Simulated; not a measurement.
**LuTe in the rocksalt structure**

Method: PBE, scalar-relativistic; no spin polarisation; PAW, 420 eV, 10×10×10 k-mesh, Gaussian smearing of 0.05 eV; PAW files: the program's generated set soft_2.

```
Lu Te
1.0
     0.00000    3.02292    3.02292
     3.02292    0.00000    3.02292
     3.02292    3.02292    0.00000
Lu Te
1 1
Direct
  0.50000 0.50000 0.50000
  0.00000 0.00000 0.00000
```

The start was a prototype's sites filled with these elements; the Crystallography Open Database holds the compound in this structure.

The run above is the reference. The same cell was run again with other input settings; several of them aren't fit for production, so the rows show the settings' effect and aren't properties of the material.

| keys changed | outcome | ΔE (meV/atom) | P (GPa) | gap on the mesh (eV) | cell moment (μB) | largest force component (eV/Å) | SCF iterations | rough core-seconds | new warnings |
| --- | --- | --- | --- | --- | --- | --- | --- | --- | --- |
| none (reference) | converged | 0.0 | 0.0 | metal | – | 0.000 | – | – | – |
| kpoints.mp_grid.grid: [10, 10, 10] → [3, 3, 3]; scf.convergence.dr2_threshold: 1e-06 | converged | 32.8 | 0.5 | metal | – | 0.000 | 6 | 0.5 | force scf threshold loose; stress scf threshold loose |
| basis.ecutwfc: 420 → "22.0 Ry"; scf.occupations.method: "gaussian" → "methfessel_paxton"; scf.occupations.width: 0.05 → 0.01 | converged | 52.1 | 0.2 | metal | – | 0.000 | 6 | 1.2 | cutoff below recommended |
| scf.algorithm: "direct_min"; basis.ecutwfc: 420 → "700 eV"; basis.xc_grid: 1 | converged | -1.1 | 0.0 | metal | – | 0.000 | 5 | 12 | – |
| scf.occupations.width: 0.05 → null; scf.occupations.method: "gaussian" → "tetrahedron_uncorrected"; hamiltonian.pseudopotentials: {"kind": "nc"} | converged | – | -55.9 | metal | – | 0.000 | 13 | 3 | band table not solved further; cutoff below recommended |
| hamiltonian.pseudopotentials: {"kind": "paw", "source": "jth"}; scf.algorithm: "direct_min" | converged | – | 0.4 | metal | – | 0.000 | 7 | 5 | cutoff below recommended; radial quadrature taken |
| scf.occupations.width: 0.05 → 0.005 | converged | 0.1 | 0.0 | metal | – | 0.000 | 6 | 1.8 | – |
| scf.mixing.algorithm: "broyden"; scf.mixing.beta: 0.2; scf.mixing.ndim: 16; scf.initial_density.chi_scale: 0.1 | converged | 0.0 | 0.0 | metal | – | 0.000 | 11 | 2.5 | – |

ΔE is the energy with the smearing extrapolated to zero. It is left out where the change alters the Hamiltonian or the spin treatment. The varied runs start from atomic densities (corrected by the program's trained start where that serves), with the default search for lower states unless a row changes it.

(1) What happens with these changes: hamiltonian.pseudopotentials: {"kind": "nc"}; accuracy: "high"; scf.mixing.algorithm: "msr1"; scf.mixing.beta: 0.3?

Answer:

(1) outcome converged, P (GPa) -59.3, gap on the mesh (eV) metal, largest force component (eV/Å) 0.000, SCF iterations 17, rough core-seconds 4, new warnings cutoff below recommended.

Other pseudopotential files need their own cutoff; where it is too low, pressure and moments show the cutoff and not the files.

Of the reference: Scalar-relativistic only: spin–orbit splittings of the heavy atoms' levels are missing. The cell is a metal with an odd number of electrons, and spin polarisation wasn't tried. The relaxed cell is 4 % larger in volume than the cell of this structure in the Crystallography Open Database (26.48 Å³/atom, 1964).

Hardware used for the timed runs behind this: 2 threads of Intel Xeon 6975P-C (Granite Rapids). The hosts were shared with other jobs. The program was a development build.
